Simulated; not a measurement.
# S: from pressures at one cell to lattice constants

```cif
data_structure
_symmetry_space_group_name_H-M 'Fd-3m:1'
_symmetry_Int_Tables_number 227
_cell_length_a 5.7922
_cell_length_b 5.7922
_cell_length_c 5.7922
_cell_angle_alpha 90.000
_cell_angle_beta 90.000
_cell_angle_gamma 90.000
_cell_volume 194.33
loop_
_atom_site_label
_atom_site_type_symbol
_atom_site_symmetry_multiplicity
_atom_site_Wyckoff_symbol
_atom_site_fract_x
_atom_site_fract_y
_atom_site_fract_z
_atom_site_occupancy
S1 S 8 b 0.00000 0.00000 0.50000 1
```

The runs use the primitive cell with vectors (0.000, 2.896, 2.896), (2.896, 0.000, 2.896), (2.896, 2.896, 0.000) Å, to which the k mesh refers.

The structure comes from a relaxation in the same program, started in the diamond type, and has space group Fd-3m. Whether it is a known phase or the ground state wasn't checked.

All-electron LAPW, scalar-relativistic.

The runs use a Γ-centred 12×12×12 k mesh, Fermi–Dirac smearing of 0.05 eV, basis error target 1 meV/atom, no spin polarisation.

With PBE, a Birch–Murnaghan fit over five volumes gives V0 = 24.30 Å³/atom, B0 = 43.8 GPa and B0′ = 3.24. At the listed cell (24.29 Å³/atom) the functionals give these pressures:

| functional | P (GPa) |
| --- | --- |
| PBE | 0.02 |
| LDA | -3.72 |
| PBEsol | -2.53 |
| r²SCAN | -0.74 |

Problem. Taking the stiffness at this cell, B = B0 + B0′P = 43.8 GPa, to hold for all functionals, estimate each one's zero-pressure volume for this shape.

Solution. Murnaghan's form from the cell, V0 = V (1 − B0′P/B)^(−1/B0′), gives LDA 22.54, PBEsol 23.04, r²SCAN 23.89 Å³/atom, against 24.30 for PBE; in length, LDA -2.5 %, PBEsol -1.8 %, r²SCAN -0.6 % from PBE. Each functional's own stiffness differs, by 20 to 30 % at times, and the shifts of volume are uncertain by as much.

Problem. A second LDA run at V/V(cell) = 1.04 gives -5.14 GPa. Use both LDA points to improve its estimate.

Solution. The mean modulus over that step is −ΔP/Δln V = 36 GPa. A Murnaghan curve with the same B0′ through both points has B0 = 51 GPa and V0 = 22.33 Å³/atom, which replaces the first estimate of 22.54.

Problem. A second r²SCAN run at V/V(cell) = 1.04 gives -2.38 GPa. Use both r²SCAN points to improve its estimate.

Solution. The mean modulus over that step is −ΔP/Δln V = 42 GPa. A Murnaghan curve with the same B0′ through both points has B0 = 47 GPa and V0 = 23.90 Å³/atom, which confirms the first estimate of 23.89.

Timing: 10 timed runs behind this (inputs of 2 atoms) needed 3.6 to 7.7 s of wall time each (median 5.6 s), on one thread (processor not recorded). The program was a development build.
